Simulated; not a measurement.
Computed with DFT PBE, scalar-relativistic, plane waves, PAW. Settings: cutoff 420 eV, Γ-centred meshes spaced at most about 0.3 Å⁻¹, and about 0.25 Å⁻¹ or finer for metals (2π included), Gaussian smearing. No spin polarisation in the final relaxations.

These are static total energies at zero pressure.

Two forms of Si3C were relaxed alike.

1. Space group Pmmm (No. 47), orthorhombic, a = 2.496 Å, b = 2.854 Å, c = 7.227 Å. Si on a site of symmetry mm2 has 2 C at 1.96 Å, 2 Si at 2.50 Å and 3 Si at 2.67–2.69 Å; Si on a site of symmetry mmm has 2 Si at 2.50 Å, 4 Si at 2.69 Å and 2 Si at 2.85 Å; around C lie 4 Si at 1.96 Å.

2. Space group Pmmm (No. 47), orthorhombic, a = 2.865 Å, b = 5.101 Å, c = 7.017 Å. Si on a site of symmetry m has 2 C at 2.02 Å, 1 Si at 2.38 Å and 4 Si at 2.60–2.72 Å; Si on a site of symmetry m2m is surrounded by 1 Si at 2.47 Å, 5 Si at 2.63–2.64 Å and 2 Si at 2.86 Å; C has 1 C at 1.57 Å and 4 Si at 2.02 Å.

Problem. Which is lower in energy, and by how much?

Solution. Cell 2 is lower, by 170 meV/atom. Cell 1 has space group Pmmm (No. 47), 12.9 Å³/atom and no gap on its mesh; cell 2 has space group Pmmm (No. 47), 12.8 Å³/atom and no gap. Cell 1 holds Si–Si chains (shortest 2.50 Å); cell 2 holds Si–Si units of three or more atoms (shortest 2.38 Å) and C–C pairs (shortest 1.57 Å). Even the lower one lies +0.50 eV/atom against the reference forms of the elements (uncorrected), so neither is stable at this level. Both come from invented guesses. A third cell relaxed alike, in Pmmn, lies 0.32 eV/atom below the lower of the two.

Cells relaxed within their symmetry can be saddle points. The Pmmm cell of Si3C came from shaking the Pmmm one.

Run times: 3 of the runs behind this (PBE cell relaxation; inputs of 4 to 8 atoms) took 85 s to 4.4 min of wall time each, on one thread of Arm Neoverse V2. Launch command: `dft run input.yaml --threads 1 --pin off --max-ram 2560MiB --backend cpu --events-out ev --progress --plain --runs-dir out`. The hosts were shared, so the times are rough. The program was a development build.
